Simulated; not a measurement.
## PrBr3: stable or not

The cell was found from a structure generator's guess, not taken from experiment.

The calculation used an electronic-structure code, DFT PBE, scalar-relativistic, plane waves, PAW, and for the lanthanide a 4f-in-core norm-conserving potential. Plane waves to 660 eV, a 4×4×4 mesh through Γ for the 4-atom cell and 0.02 eV Gaussian smearing; no spin polarisation.

```
Pr Br
1.0
     5.83573    0.00000    0.00000
     0.00000    5.83573    0.00000
     0.00000    0.00000    5.83573
Pr Br
1 3
Direct
  0.50000 0.50000 0.50000
  0.00000 0.50000 0.50000
  0.50000 0.00000 0.50000
  0.50000 0.50000 0.00000
```

The zero of energy is the elements' standard structures at the same level; no fitted shifts are applied. The references include crystalline Br.

Q: These tests were run: energy against the elements; phonons at Γ; elastic tensor. What do they show?

A:

| test | result |
| --- | --- |
| energy against the elements | −1.812 eV/atom |
| phonons at Γ | lowest optical mode 24 cm⁻¹ |
| elastic tensor | least eigenvalue 4 GPa |

It fails none of these tests. Whether a mixture of other phases lies lower isn't tested here. Phonons away from Γ weren't computed.

The reference form of Br is held partly by dispersion forces, which this level lacks. The run for the phonons used a 4×4×4 k mesh. The run for the elastic tensor used a 4×4×4 k mesh. Another cell of PrBr3 relaxed alike, in Cc, lies 41 meV/atom lower, so this cell isn't the stable form at this level.

The lanthanide is trivalent by construction, without f bands, f moments or other valences. The reference runs of the other elements, and any phases without the lanthanide, used 420 eV, which shifts energies against them by under 10 meV/atom. The lanthanide's reference is the lowest of its hcp, dhcp and fcc cells.

Wall-clock times, where recorded: PBE single point (4 atoms), 5.5 s; PBE cell relaxation (3 runs, 4 to 8 atoms), 25 s to 1.9 min each; PBE elastic-constant run (4 atoms), 41 s; PBE phonon run, 2.7 min. They ran on one thread of Intel Xeon at 2.7 GHz. Launch command: `dft run input.yaml --threads 1 --pin off --max-ram 2560MiB --backend cpu --events-out ev --progress --plain --runs-dir out`. The times give a sense of scale, and aren't a controlled comparison. The hosts were shared with other jobs. The program was a development build.
